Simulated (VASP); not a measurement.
# NaH2 (P-6m2) in VASP: notebook

Runs on NaH2. Level: PBE. Tasks: single point, relaxation of cell and atoms.

Everything below comes from runs of VASP 6.6.1. Logs are shortened: lines on timing, memory, paths and dates and some standing lists are left out, and cuts for length are marked.

## Step 1: The cell of the first run

Symmetry: P-6m2, No. 187, hexagonal system. Conventional cell: a = 4.295 Å, b = 4.295 Å, c = 6.939 Å, α = 90.00°, β = 90.00°, γ = 120.00°. Around Na (site symmetry 3m) lie 1 H at 1.95 Å. H (site symmetry 3m) is surrounded by 1 H at 0.74 Å. Around H (site symmetry -6m2) lie 2 Na at 1.95 Å. H (site symmetry -6m2) has 6 Na at 2.91 Å and 2 H at 3.10 Å as nearest neighbours.

The cell was built by a generator and needn't be a form met in nature.

## Step 2: Single point, PBE (species swapped into the MgIn2 type (P-6m2, No. 187))

File INCAR:

```
PREC = Accurate ; ENCUT = 520
EDIFF = 1E-6 ; ISMEAR = 0
SIGMA = 0.02 ; LREAL = F
LASPH = T ; NELM = 100
ALGO = Normal ; ISIF = 2
LWAVE = F ; LCHARG = F
GGA = PE ; NBANDS = 18
```

File KPOINTS:

```
regular mesh
0
Gamma
  9 9 4
```

File POSCAR:

```
NaH2
1.0
    4.2949962292      0.0000000000      0.0000000000
   -2.1474981146      3.7195758437      0.0000000000
    0.0000000000      0.0000000000      6.9392998512
Na H
2 4
Direct
    0.6666666667      0.3333333333      0.2803687917
    0.6666666667      0.3333333333      0.7196312083
    0.0000000000      0.0000000000      0.9466621420
    0.6666666667      0.3333333333      0.0000000000
    0.0000000000      0.0000000000      0.0533378580
    0.0000000000      0.0000000000      0.5000000000
```

Potentials or basis: VASP PAW PBE potentials, release 64 (Na_pv, H).

Run with:

```bash
> cat potpaw_PBE.64/Na_pv/POTCAR potpaw_PBE.64/H/POTCAR > POTCAR
> mpirun -np 1 vasp_std > vasp.out
```

OUTCAR:

```text
PREC = Accurate
   ENCUT = 520
   EDIFF = 1E-6
   ISMEAR = 0
   LREAL = F
   LASPH = T
   NELM = 100
   ISIF = 2
   GGA = PE

 ion  position               nearest neighbor table
   1  0.667  0.333  0.280-
   2  0.667  0.333  0.720-
   3  0.000  0.000  0.947-   5 0.74
   4  0.667  0.333  0.000-
   5  0.000  0.000  0.053-   3 0.74
   6  0.000  0.000  0.500-

  LATTYP: Found a hexagonal cell.
 ALAT       =     4.2949962292
 C/A-ratio  =     1.6156707668

  Lattice vectors:

 A1 = (   4.2949962292,   0.0000000000,   0.0000000000)
 A2 = (  -2.1474981146,   3.7195758437,   0.0000000000)
 A3 = (   0.0000000000,   0.0000000000,   6.9392998512)

Analysis of symmetry for initial positions (statically):
=====================================================================
 Subroutine PRICEL returns:
 Original cell was already a primitive cell.

 Routine SETGRP: Setting up the symmetry group for a
 hexagonal supercell.

 Subroutine GETGRP returns: Found 12 space group operations
 (whereof 12 operations were pure point group operations)
 out of a pool of 24 trial point group operations.

The static configuration has the point symmetry D_3h.

Analysis of symmetry for dynamics (positions and initial velocities):
=====================================================================
 Subroutine PRICEL returns:
 Original cell was already a primitive cell.

 Routine SETGRP: Setting up the symmetry group for a
 hexagonal supercell.

 Subroutine GETGRP returns: Found 12 space group operations
 (whereof 12 operations were pure point group operations)
 out of a pool of 24 trial point group operations.

The dynamic configuration has the point symmetry D_3h.

 Subroutine INISYM returns: Found 12 space group operations
 (whereof 12 operations are pure point group operations),
 and found     1 'primitive' translations

----------------------------------------------------------------------------------------

                                     Primitive cell

  volume of cell :     110.8592

  direct lattice vectors                    reciprocal lattice vectors
     4.294996229  0.000000000  0.000000000     0.232829075  0.134423929  0.000000000
    -2.147498115  3.719575844  0.000000000     0.000000000  0.268847858  0.000000000
     0.000000000  0.000000000  6.939299851     0.000000000  0.000000000  0.144106757

  length of vectors
     4.294996229  4.294996229  6.939299851     0.268847858  0.268847858  0.144106757

  position of ions in fractional coordinates (direct lattice)
     0.666666667  0.333333333  0.280368792
     0.666666667  0.333333333  0.719631208
     0.000000000  0.000000000  0.946662142
     0.666666667  0.333333333  0.000000000
     0.000000000  0.000000000  0.053337858
     0.000000000  0.000000000  0.500000000

  ion indices of the primitive-cell ions
   primitive index   ion index
                 1           1
                 2           2
                 3           3
                 4           4
                 5           5
                 6           6

----------------------------------------------------------------------------------------

 KPOINTS: regular mesh

Automatic generation of k-mesh.
 Grid dimensions read from file:
 generate k-points for:    9    9    4

 Generating k-lattice:

  Cartesian coordinates                     Fractional coordinates (reciprocal lattice)
     0.025869897  0.014935992  0.000000000     0.111111111  0.000000000  0.000000000
     0.000000000  0.029871984  0.000000000     0.000000000  0.111111111  0.000000000
     0.000000000  0.000000000  0.036026689     0.000000000  0.000000000  0.250000000

  Length of vectors
     0.029871984  0.029871984  0.036026689

  Shift w.r.t. Gamma in fractional coordinates (k-lattice)
     0.000000000  0.000000000  0.000000000

 Subroutine IBZKPT returns following result:
 ===========================================

 Found     36 irreducible k-points:

 Following reciprocal coordinates:
            Coordinates               Weight
  0.000000  0.000000  0.000000      1.000000
  0.111111  0.000000  0.000000      6.000000
  0.222222  0.000000  0.000000      6.000000
  0.333333  0.000000  0.000000      6.000000
  0.444444  0.000000  0.000000      6.000000
  0.111111  0.111111  0.000000      6.000000
[... 16 lines left out ...]
  0.333333  0.222222  0.250000     24.000000
  0.333333  0.333333  0.250000      4.000000
 [... further k-points ...]
   k-points           NKPTS =     36   k-points in BZ     NKDIM =     36   number of bands    NBANDS=     18
   number of dos      NEDOS =    301   number of ions     NIONS =      6
   total plane-waves  NPLWV =  55296
   dimension x,y,z NGX =    32 NGY =   32 NGZ =   54
   dimension x,y,z NGXF=    64 NGYF=   64 NGZF=  108
   ions per type =               2   4
   NGX,Y,Z   is equivalent  to a cutoff of  12.39, 12.39, 12.94 a.u.
   NGXF,Y,Z  is equivalent  to a cutoff of  24.77, 24.77, 25.87 a.u.
 SYSTEM =  unknown system
[... 34 lines left out ...]
   GGA     = PE    functional components
   LHFCALC =     F    Hartree Fock is set to
   AEXX    =    0.0000 exact exchange contribution
   IVDW    =     0    specifies the selected vdW correction
   LEPSILON=     F    determine dielectric tensor
   LRPA    =     F    only Hartree local field effects (RPA)
 non-spin polarized calculation
 Gauss-broadening in eV      SIGMA  =   0.02
  energy-cutoff  :      520.00
  volume of cell :      110.86
 maximum number of plane-waves:      3018
 NGX is ok and might be reduce to    32
   NGX = 15   NGY = 15   NGZ = 25

 number of electron      18.0000004 magnetization

 Free energy of the ion-electron system (eV)
  ---------------------------------------------------
  ext. energy  EPLUGINS =         0.00000000
  ---------------------------------------------------
  free energy    TOTEN  =       -15.14233477 eV

  energy without entropy =      -15.14233477  energy(sigma->0) =      -15.14233477

 E-fermi :  -1.2135     XC(G=0):  -5.9995

 val. band max:       -1.3965223800   @ k =   0.0000   0.0000   0.0000
 cond. band min:       0.1051821777   @ k =   0.0000   0.0000   0.0000
 fundamental gap:      1.5017045578
 Fermi energy:        -1.2134533850

 k-point     1 :       0.0000    0.0000    0.0000
  band No.  band energies     occupation
      1     -25.4965      2.00000
      2     -25.4965      2.00000
      3     -25.4887      2.00000
      4     -25.4887      2.00000
      5     -25.4703      2.00000
      6     -25.3937      2.00000
[... 10 lines left out ...]
     17       7.6029      0.00000
     18       8.8508      0.00000

 k-point     2 :       0.1111    0.0000    0.0000
  band No.  band energies     occupation
      1     -25.4972      2.00000
      2     -25.4967      2.00000
      3     -25.4893      2.00000
      4     -25.4889      2.00000
      5     -25.4702      2.00000
      6     -25.3937      2.00000
[... 10 lines left out ...]
     17       8.3456      0.00000
     18       8.5166      0.00000

 k-point     3 :       0.2222    0.0000    0.0000
  band No.  band energies     occupation
      1     -25.4989      2.00000
      2     -25.4971      2.00000
      3     -25.4908      2.00000
      4     -25.4892      2.00000
      5     -25.4699      2.00000
      6     -25.3935      2.00000
[... 10 lines left out ...]
     17       7.7125      0.00000
     18       8.1439      0.00000

 k-point     4 :       0.3333    0.0000    0.0000
  band No.  band energies     occupation
      1     -25.5008      2.00000
      2     -25.4976      2.00000
      3     -25.4924      2.00000
      4     -25.4897      2.00000
      5     -25.4695      2.00000
      6     -25.3934      2.00000
[... 375 lines left out ...]
      4     -25.4907      2.00000
      5     -25.4645      2.00000
      6     -25.3983      2.00000
[... 10 lines left out ...]
     17       7.4861      0.00000
     18       8.3392      0.00000

 k-point    23 :       0.3333    0.2222    0.2500
  band No.  band energies     occupation
      1     -25.5011      2.00000
      2     -25.4990      2.00000
      3     -25.4932      2.00000
      4     -25.4914      2.00000
      5     -25.4643      2.00000
      6     -25.3982      2.00000
[... 10 lines left out ...]
     17       7.6175      0.00000
     18       8.5800      0.00000

 k-point    24 :       0.3333    0.3333    0.2500
  band No.  band energies     occupation
      1     -25.5004      2.00000
      2     -25.5001      2.00000
      3     -25.4926      2.00000
      4     -25.4924      2.00000
      5     -25.4642      2.00000
      6     -25.3982      2.00000
[... 10 lines left out ...]
     17       8.1341      0.00000
     18       9.0080      0.00000

 [... further k-points ...]

------------------------ aborting loop because EDIFF is reached ----------------------------------------

  FORCE on cell =-STRESS in cart. coord.  units (eV):
  Direction    XX          YY          ZZ          XY          YZ          ZX
  --------------------------------------------------------------------------------------
  -------------------------------------------------------------------------------------
  Total       -0.0286472     -0.0286472     -0.0226284      0.0000000     -0.0000000      0.0000000
  in kB       -0.4140190     -0.4140190     -0.3270337      0.0000000     -0.0000000      0.0000000
  external PRESSURE =      -0.3850239 kB  Pullay stress =       0.0000000 kB

 VOLUME and BASIS-vectors are now :
 -----------------------------------------------------------------------------
  energy-cutoff  :      520.00
  volume of cell :      110.86
      direct lattice vectors                 reciprocal lattice vectors
     4.294996229  0.000000000  0.000000000     0.232829075  0.134423929  0.000000000
    -2.147498115  3.719575844  0.000000000     0.000000000  0.268847858  0.000000000
     0.000000000  0.000000000  6.939299851     0.000000000  0.000000000  0.144106757

 POSITION                                       TOTAL-FORCE (eV/Angst)
 -----------------------------------------------------------------------------------
      2.14750      1.23986      1.94556        -0.000000      0.000000      0.013466
      2.14750      1.23986      4.99374        -0.000000      0.000000     -0.013466
      0.00000      0.00000      6.56917         0.000000     -0.000000      0.003023
      2.14750      1.23986      0.00000         0.000000      0.000000      0.000000
      0.00000      0.00000      0.37013         0.000000     -0.000000     -0.003023
      0.00000      0.00000      3.46965         0.000000      0.000000      0.000000
 -----------------------------------------------------------------------------------
    total drift:                                0.000002     -0.000001      0.000000

  FREE ENERGIE OF THE ION-ELECTRON SYSTEM (eV)
  ---------------------------------------------------
  free  energy   TOTEN  =       -15.1423347669 eV

  energy  without entropy=      -15.1423347669  energy(sigma->0) =      -15.14233477
```

It took 25 s on 1 thread of Intel Xeon 6975P-C (Granite Rapids), shared host; peak memory 0.24 GiB.

What came out:

```yaml
Free_energy: -15.1423 eV
Pressure: 0.0 GPa
Largest_force: 0.013 eV/Å
Band_gap_on_the_k_mesh: 1.50 eV, direct
```

Forces on the atoms (eV/Å):
```
Na   0.000  0.000  0.013
Na   0.000  0.000 -0.013
H    0.000  0.000  0.003
H    0.000  0.000  0.000
H    0.000  0.000 -0.003
H    0.000  0.000  0.000
```

Caveat: an odd mesh through Γ misses points on the zone boundary, where band edges often lie.

## Step 3: Relaxation of cell and atoms, PBE (species swapped into the MgIn2 type (P-6m2, No. 187))

File INCAR:

```
PREC = Accurate
ENCUT = 600
EDIFF = 1E-6
ISMEAR = 0
SIGMA = 0.02
LREAL = F
LASPH = T
NELM = 100
ALGO = Fast
ISIF = 3
LWAVE = F
LCHARG = F
GGA = PE
IBRION = 2
NSW = 100
EDIFFG = -0.01
```

File KPOINTS:

```
Automatic mesh
0
Gamma
  9 9 4
```

File POSCAR:

```
NaH2
1.0
    4.2875009312      0.0000000000      0.0000000000
   -2.1437504656      3.7130847252      0.0000000000
    0.0000000000      0.0000000000      6.9499716516
Na H
2 4
Direct
    0.6666666667      0.3333333333      0.2806899492
    0.6666666667      0.3333333333      0.7193100508
    0.0000000000      0.0000000000      0.9467775119
    0.6666666667      0.3333333333      0.0000000000
    0.0000000000      0.0000000000      0.0532224881
    0.0000000000      0.0000000000      0.5000000000
```

Potentials or basis: VASP PAW PBE potentials, release 64 (Na_pv, H).

Run with:

```bash
> cat potpaw_PBE.64/Na_pv/POTCAR potpaw_PBE.64/H/POTCAR > POTCAR
> mpirun -np 1 vasp_std > vasp.out
```

Run time: 54 s. Hardware: 1 thread of Intel Xeon 6975P-C (Granite Rapids), shared host; peak memory 0.28 GiB.

Results (log left out):

| Property | Result |
| --- | --- |
| Free energy | -15.1445 eV |
| Energy gained by relaxing | 0.0 meV/atom |
| Ionic steps | 5 |
| Pressure after relaxing | 0.0 GPa |
| Largest force after relaxing | 0.008 eV/Å |
| Band gap on the k mesh | 1.49 eV, direct |

Forces on the atoms (eV/Å):
```
Na   0.000  0.000  0.008
Na   0.000  0.000 -0.008
H    0.000  0.000 -0.001
H    0.000  0.000  0.000
H    0.000  0.000  0.001
H    0.000  0.000  0.000
```

Final structure:
```xyz
6
Lattice="4.2915 0.0000 0.0000 -2.1457 3.7165 0.0000 0.0000 0.0000 6.9376" Properties=species:S:1:pos:R:3 pbc="T T T"
Na    2.1457    1.2388    1.9466
Na    2.1457    1.2388    4.9910
H     0.0000    0.0000    6.5677
H     2.1457    1.2388    6.9376
H     2.1457    3.7165    0.3700
H     0.0000    0.0000    3.4688
```

Levels at points of the mesh, in eV from the valence-band top:
```
           k point  band 7  band 8  band 9  band 10  band 11  band 12
(0.00, 0.00, 0.00)   -6.48   -2.83    0.00     1.49     4.66     7.36
(0.00, 0.00, 0.50)   -6.45   -3.01   -0.14     3.19     3.53     5.66
```

Caveat: an odd mesh through Γ misses points on the zone boundary, where band edges often lie.

## Step 4: Single point, PBE (species swapped into the MgIn2 type (P-6m2, No. 187))

File INCAR:

```
SYSTEM = NaH2
  ALGO = Normal
  EDIFF = 1E-6
  ENCUT = 520
  GGA = PE
  ISIF = 2
  ISMEAR = 0
  LASPH = .True.
  LCHARG = .False.
  LREAL = .False.
  LWAVE = .False.
  NBANDS = 18
  NELM = 100
  PREC = Accurate
  SIGMA = 0.1
```

File KPOINTS:

```
k-points
0
Gamma
  6 6 4
  0 0 0
```

POSCAR is that of step 3.

Run with:

```bash
> cat potpaw_PBE.64/Na_pv/POTCAR potpaw_PBE.64/H/POTCAR > POTCAR
> mpirun -np 1 vasp_std > vasp.out
```

Run time: 14 s. Hardware: 1 thread of Intel Xeon 6975P-C (Granite Rapids), shared host; peak memory 0.22 GiB.

It converged, with:

```
Free energy            : -15.1422 eV
Pressure               : -0.1 GPa
Largest force          : 0.007 eV/Å
Band gap on the k mesh : 1.47 eV, direct
```

Forces in eV/Å, atoms in the order of the input:
```
Na   0.000  0.000 -0.005
Na   0.000  0.000  0.005
H    0.000  0.000 -0.007
H    0.000  0.000  0.000
H    0.000  0.000  0.007
H    0.000  0.000  0.000
```

Stress tensor (GPa, compression positive):
```
 0.00  0.00  0.00
 0.00  0.00  0.00
 0.00  0.00 -0.15
```

Levels at points of the mesh, in eV from the valence-band top:
| k point | band 5 | band 6 | band 7 | band 8 | band 9 | band 10 | band 11 | band 12 | band 13 | band 14 |
| --- | --- | --- | --- | --- | --- | --- | --- | --- | --- | --- |
| (0.00, 0.00, 0.00) | -24.10 | -24.02 | -6.49 | -2.85 | 0.00 | 1.47 | 4.65 | 7.34 | 8.08 | 8.08 |
| (0.50, 0.00, 0.00) | -24.10 | -24.02 | -6.09 | -1.81 | -0.88 | 2.08 | 3.46 | 4.78 | 5.00 | 6.01 |
| (0.00, 0.00, 0.50) | -24.09 | -24.03 | -6.46 | -3.03 | -0.14 | 3.17 | 3.50 | 5.65 | 8.58 | 8.58 |
| (0.50, 0.00, 0.50) | -24.09 | -24.03 | -6.07 | -1.91 | -0.80 | 1.76 | 4.16 | 4.69 | 5.93 | 6.17 |

## Step 5: Relaxation of cell and atoms, PBE (species swapped into the MgIn2 type (P-6m2, No. 187))

File INCAR:

```
SYSTEM = NaH2
PREC = Accurate
ENCUT = 600
EDIFF = 1E-7
ISMEAR = 0
SIGMA = 0.1
LREAL = .False.
LASPH = .True.
NELM = 100
ALGO = Normal
ISIF = 3
LWAVE = .False.
LCHARG = .False.
GGA = PE
IBRION = 2
NSW = 90
EDIFFG = -0.04
```

File KPOINTS:

```
Automatic mesh
0
Gamma
  6 6 4
  0 0 0
```

POSCAR is that of step 4.

Run with:

```bash
> cat potpaw_PBE.64/Na_pv/POTCAR potpaw_PBE.64/H/POTCAR > POTCAR
> mpirun -np 1 vasp_std > vasp.out
```

Wall time 14 s (1 thread of Intel Xeon 6975P-C (Granite Rapids), shared host); peak memory 0.25 GiB.

Results (log left out):

```
Free energy                  : -15.1444 eV
Pressure after relaxing      : 0.0 GPa
Largest force after relaxing : 0.005 eV/Å
Band gap on the k mesh       : 1.47 eV, direct
```

Forces on the atoms (eV/Å):
```
Na   0.000  0.000 -0.005
Na   0.000  0.000  0.005
H    0.000  0.000 -0.001
H    0.000  0.000  0.000
H    0.000  0.000  0.001
H    0.000  0.000  0.000
```

Stress tensor (GPa, compression positive):
```
 0.05  0.00  0.00
 0.00  0.05  0.00
 0.00  0.00 -0.09
```

Final structure:
```cif
data_structure
_symmetry_space_group_name_H-M 'P 1'
_symmetry_Int_Tables_number 1
_cell_length_a 4.2875
_cell_length_b 4.2875
_cell_length_c 6.9500
_cell_angle_alpha 90.000
_cell_angle_beta 90.000
_cell_angle_gamma 120.000
_cell_volume 110.64
loop_
_atom_site_label
_atom_site_type_symbol
_atom_site_fract_x
_atom_site_fract_y
_atom_site_fract_z
_atom_site_occupancy
Na1 Na 0.66667 0.33333 0.28069 1
Na2 Na 0.66667 0.33333 0.71931 1
H1 H 0.00000 0.00000 0.94678 1
H2 H 0.66667 0.33333 0.00000 1
H3 H 0.00000 0.00000 0.05322 1
H4 H 0.00000 0.00000 0.50000 1
```

Levels at points of the mesh, in eV from the valence-band top:
| k point | band 7 | band 8 | band 9 | band 10 | band 11 | band 12 |
| --- | --- | --- | --- | --- | --- | --- |
| (0.00, 0.00, 0.00) | -6.48 | -2.85 | 0.00 | 1.47 | 4.65 | 7.34 |
| (0.50, 0.00, 0.00) | -6.09 | -1.81 | -0.88 | 2.08 | 3.46 | 4.78 |
| (0.00, 0.00, 0.50) | -6.45 | -3.02 | -0.14 | 3.17 | 3.50 | 5.65 |
| (0.50, 0.00, 0.50) | -6.07 | -1.91 | -0.80 | 1.76 | 4.16 | 4.69 |

Caveat: the relaxation stopped at its first step, so nothing moved.

## Step 6: Summary

```tsv
task	cell	k mesh	cutoff (eV)	smearing	gap on the mesh (eV)	pressure (GPa)	largest force (eV/Å)
single point	species swapped into the MgIn2 type (P-6m2, No. 187)	9 × 9 × 4	520	gaussian 0.02 eV	1.50	0.0	0.01
relaxation of cell and atoms	relaxed from: species swapped into the MgIn2 type (P-6m2, No. 187)	9 × 9 × 4	600	gaussian 0.02 eV	1.49	0.0	0.01
single point	species swapped into the MgIn2 type (P-6m2, No. 187)	6 × 6 × 4	520	gaussian 0.1 eV	1.47	-0.1	0.01
relaxation of cell and atoms	relaxed from: species swapped into the MgIn2 type (P-6m2, No. 187)	6 × 6 × 4	600	gaussian 0.1 eV	1.47	0.0	0.01
```

Alike in all rows: level PBE; potentials or basis VASP PAW PBE potentials, release 64 (Na_pv, H); no spin polarisation.

Caveats: an odd mesh through Γ misses points on the zone boundary, where band edges often lie (some runs); the relaxation stopped at its first step, so nothing moved (some runs).

Absolute energies hang on the potentials; compare differences alone.
